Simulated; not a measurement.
Computed with DFT PBE, scalar-relativistic, plane waves, PAW. Settings: cutoff 420 eV, Γ-centred meshes spaced at most about 0.3 Å⁻¹, and about 0.25 Å⁻¹ or finer for metals (2π included), Gaussian smearing. No spin polarisation.

Each guess is relaxed in cell and atoms at zero pressure, on a coarse mesh first where it starts far from rest and then on a converged one. The steps can't lower the symmetry of the start, but it can rise. Energies are static (0 K, no zero-point motion).

Two unrelaxed guesses for B3N2Cl:

Guess 1.

```yaml
crystal:
  lattice:
    - [3.21688, 0.00000, 0.00000]
    - [0.00000, 3.21688, 0.00000]
    - [0.00000, 0.00000, 7.57140]
  atoms:
    - { symbol: B, position: [0.00000, 0.00000, 0.29334] }
    - { symbol: B, position: [0.00000, 0.00000, 0.70666] }
    - { symbol: B, position: [0.50000, 0.50000, 0.00000] }
    - { symbol: N, position: [0.50000, 0.00000, 0.14331] }
    - { symbol: N, position: [0.00000, 0.50000, 0.85669] }
    - { symbol: Cl, position: [0.50000, 0.50000, 0.50000] }
```

Guess 2.

```yaml
crystal:
  lattice:
    - [5.11755, 0.00000, 0.00000]
    - [-2.55878, 4.43193, 0.00000]
    - [0.00000, 0.00000, 3.52624]
  atoms:
    - { symbol: B, position: [0.33333, 0.66667, 0.00000] }
    - { symbol: B, position: [0.66667, 0.33333, 0.00000] }
    - { symbol: B, position: [0.00000, 0.00000, 0.00000] }
    - { symbol: N, position: [0.33333, 0.66667, 0.50000] }
    - { symbol: N, position: [0.66667, 0.33333, 0.50000] }
    - { symbol: Cl, position: [0.00000, 0.00000, 0.50000] }
```

Question: Where do they end, and which end is lower?

Answer: Guess 1 ends lower, by 0.94 eV/atom. Guess 1: P-4m2 at 13.1 Å³/atom → P-4m2 at 7.9 Å³/atom; Guess 2: P6/mmm at 13.3 Å³/atom → P6/mmm at 15.9 Å³/atom. Counting B or N atoms around Cl (for each partner element, those within 1.25 times its shortest distance or 1.15 times the sum of covalent radii, where it is the nearest in units of that sum or under 1.3; the shortest distance is added where it exceeds 1.18 times the sum of covalent radii), the end of guess 1 has Cl 8 from 2.5 Å and the end of guess 2 has Cl 2. End of guess 1. Conventional cell: a = 2.633 Å, c = 6.873 Å. B on a site of symmetry 2mm has 2 N at 1.56 Å and 4 Cl at 2.51 Å; N has 4 B at 1.56–1.60 Å, 8 N at 2.60–2.63 Å and 2 Cl at 2.85 Å; Cl has 8 B at 2.51 Å, 4 Cl at 2.63 Å and 4 N at 2.85 Å; 1 more site not described. End of guess 2. Conventional cell: a = 6.186 Å, c = 2.875 Å. B on a site of symmetry -6m2 has 2 N at 1.44 Å; N has 2 B at 1.44 Å; Cl is surrounded by 2 B at 1.44 Å; 1 more site not described.

Ends held by symmetry can be saddle points. Even the lowest of the cells shown lies +0.23 eV/atom against the elements. Weakly bound directions are ill-defined at this level, which has no dispersion term (P6/mmm), and this can change margins and order among such cells. Some types were kept out of the candidates beforehand, so the set may lack a known form.
